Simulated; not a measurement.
## HfI₃: from a trial structure to a relaxed crystal

Computed with DFT PBE, scalar-relativistic, plane waves, PAW. Cutoff 420 eV, Γ-centred k mesh, Gaussian smearing, no spin polarisation in the final step.

A relaxed cell is given with its space group left out.

```
Hf I
1.0
     5.71763    0.00000    0.00000
     0.00000    5.71763    0.00000
     0.00000    0.00000    5.71763
Hf I
1 3
Direct
  0.00000 0.00000 0.00000
  0.50000 0.00000 0.00000
  0.00000 0.50000 0.00000
  0.00000 0.00000 0.50000
```

Formation energies are uncorrected and refer to the elements' standard structures at the same level.

(1) What space group does it have?

(2) What is its formation energy per atom?

(3) Is it a metal?

## Answers

(1) Pm-3m (No. 221). Conventional cell: a = 5.718 Å. Hf has 6 I at 2.86 Å; I has 2 Hf at 2.86 Å.

(2) -0.56 eV/atom.

(3) Yes, bands cross the Fermi level on the 8×8×8 mesh.

The final run used a 8×8×8 mesh on its 4-atom cell and 0.10 eV smearing. For metals, differences of a few meV/atom aren't resolved. Spin–orbit coupling is left out. The cell came from a trial start, so HfI₃ may not exist in this structure.

Cost: 2 runs of about 1.3 core-minutes in all, on Intel Xeon Platinum 8259CL (Skylake/Cascade Lake) (shared hosts).